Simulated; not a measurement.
Input

```yaml
crystal:
  lattice:
    - [4.9090416321, 0.0, 0.0]
    - [0.0, 4.9090416321, 0.0]
    - [0.0, 0.0, 4.9090416321]
  atoms:
    - { symbol: Ir, position: [0.0, 1.0, 0.0] }
    - { symbol: Ir, position: [0.5, 0.5, 0.5] }
    - { symbol: Ir, position: [0.25, 0.0, 0.5] }
    - { symbol: Ir, position: [0.75, 0.0, 0.5] }
    - { symbol: Ir, position: [0.5, 0.25, 0.0] }
    - { symbol: Ir, position: [0.5, 0.75, 0.0] }
    - { symbol: Ir, position: [1.0, 0.5, 0.25] }
    - { symbol: Ir, position: [0.0, 0.5, 0.75] }
hamiltonian:
  xc: r2scan
  pseudopotentials:
    kind: paw
    paw:
      Ir: "pseudopotentials/Ir.paw"
basis:
  ecutwfc: 500
  fft_grid_basis: typed
kpoints:
  mp_grid: { grid: [7, 7, 7], shift: [0, 0, 0] }
magnetization:
  spin_polarized: false
scf:
  occupations: { method: fermi_dirac, width: 0.1 }
```

Output

```
Engine: dft, x86_64-unknown-linux-gnu
Pseudopotentials: kind: paw
Pseudopotential: Ir, paw, valence charge 17, recommended cutoff 500 eV (meta_gga) 
Functional definition: r2SCAN
  parameter k0 = 0.174
  parameter k1 = 0.065
  parameter a1 = 4.9479
  exchange = r2scan_x(k0 = k0, k1 = k1, a1 = a1)
  correlation = r2scan_c
Crystal: 8 atoms, lattice volume = 118.301 Å³
Basis set: ecut = 500 eV, 2969 PW (Γ), exchange–correlation on 144×144×144 points (64 copies of the dense FFT grid, shifted against one another)
Bands: 82, of which v1, the nominal top of the filled ones, is band 68 counted from 1 (67 counted from 0)
Symmetry: 48 space group operations
Space group: Pm-3n (ITA 223), of the structure as read, at distance tolerance 4.9e-5 Å
k-points: 20 of 343
Non-local potential: Ir, projectors of the file, l = 0: 3, l = 1: 2, l = 2: 2, l = 3: 1
PAW form: soft (Blöchl's): semilocal exchange-correlation on the pseudo side does not see the compensation charge
PAW frozen core: Ir, regenerated for the run's functional (the file was generated under x = pbe(κ = 0.804, μ = 0.2195149727645171), c = pbe(β = 0.06672455060314922))
PAW one-centre angular grid: Ir, 590 points (default); XC on 160 Gauss nodes
Initial density: superposition of atomic densities (neutral atoms: chi_scale 0, normalization atom), corrected by the library's trained network
Initial wavefunctions: pseudopotential atomic-orbital guess
Functional: x = r2scan, c = r2scan; τ floored in thin density (d = 2e-4 eV/Å³)
SCF iter   1: F=—  HF=-95585.378240 eV  |F-HF|=—  |Δ(HF+E_count)|=         —  Δρ=1.40e-2  dr2=1.18e-1  dr2_τ=2.75e-1  ethr=1.77e-3  ⟨swp⟩=5.4  Hψ=5340  notcnv=0  defer=27
SCF iter   2: F=—  HF=-95585.533821 eV  |F-HF|=—  |Δ(HF+E_count)|=   1.56e-1  Δρ=7.62e-3  dr2=3.57e-2  dr2_τ=4.48e-3  ethr=8.70e-5  ⟨swp⟩=2.0  Hψ=2547  notcnv=0  defer=30
SCF iter   3: F=—  HF=-95585.535857 eV  |F-HF|=—  |Δ(HF+E_count)|=   2.04e-3  Δρ=3.50e-3  dr2=2.50e-2  dr2_τ=5.81e-3  ethr=2.62e-5  ⟨swp⟩=2.0  Hψ=2314  notcnv=0  defer=30
SCF iter   4: F=—  HF=-95585.534097 eV  |F-HF|=—  |Δ(HF+E_count)|=   1.76e-3  Δρ=8.04e-4  dr2=5.74e-4  dr2_τ=1.19e-4  ethr=1.84e-5  ⟨swp⟩=1.1  Hψ=1601  notcnv=0  defer=30
SCF iter   5: F=—  HF=-95585.534288 eV  |F-HF|=—  |Δ(HF+E_count)|=   1.91e-4  Δρ=2.63e-4  dr2=6.58e-5  dr2_τ=8.14e-6  ethr=4.22e-7  ⟨swp⟩=2.0  Hψ=2309  notcnv=0  defer=30
SCF iter   6: F=—  HF=-95585.534301 eV  |F-HF|=—  |Δ(HF+E_count)|=   1.31e-5  Δρ=9.79e-5  dr2=9.08e-6  dr2_τ=4.18e-7  ethr=4.84e-8  ⟨swp⟩=2.0  Hψ=2183  notcnv=0  defer=30
SCF iter   7: F=—  HF=-95585.534308 eV  |F-HF|=—  |Δ(HF+E_count)|=   6.79e-6  Δρ=1.49e-5  dr2=2.06e-7  dr2_τ=7.01e-8  ethr=6.68e-9  ⟨swp⟩=2.0  Hψ=2570  notcnv=0  defer=30
SCF iter   8: F=-95585.534308 eV  HF=-95585.534308 eV  |F-HF|=7.55e-9  |Δ(HF+E_count)|=   1.69e-7  Δρ=3.92e-6  dr2=1.13e-8  dr2_τ=2.78e-9  ethr=7.35e-11  ⟨swp⟩=2.0  Hψ=3087  notcnv=0
SCF 1 converged in 8 iterations: F = -95585.534308 eV  dr2 = 1.13e-8
SCF converged after 8 iterations
Free energy (F): -95585.534308 eV
Harris-Foulkes:  -95585.534308 eV  (|F-HF|=7.55e-9)
Internal energy: -95585.186464 eV  (E = F + TS)
E sigma→0 (E₀):  -95585.360386 eV
Entropy (-TS):   -0.347844 eV (-43.481 meV/atom)
Fermi energy:    24.261774 eV
--- Per-component energies (eV) ---
  E_band       = -954.907865
  E_kinetic    = 4989.785166
  E_local      = -9048.977216  (includes V_loc(G=0)·N_el)
  E_nonlocal   = 596.785453
  E_hartree    = 3462.800962
  E_xc         = -2039.842446
  E_vxc        = -2663.163722  (∫ρ·V_xc dr)
  E_paw        = -74000.005948  (= ΣΔE_a)
  E_vpaw       = -1920.635637  (= ΣTr[D̂ρ^β])
  E_aug_tail   = -0.000104  (compensation charges beyond the density's cutoff)
  E_vtau       = 165.700375  (kinetic-family band-sum trace: ∫τ·v_τ [+ j·A + Jᵃ·Aᵃ] dr)
  E_ewald      = -19543.197183
  E_core_change = -2.535148  (= ΣΔE_core)
  E_smearing   = -0.347844  (= −TS)
  E_closure    = 0.000000  (closes the sum)
  Σ components = -95585.534308   (vs F -95585.534308, Δ=0.00e0)
```

Time and hardware: the run behind this (8 atoms in its input) took 8.5 s of wall time on 2 threads (processor not recorded). The program was a development build.
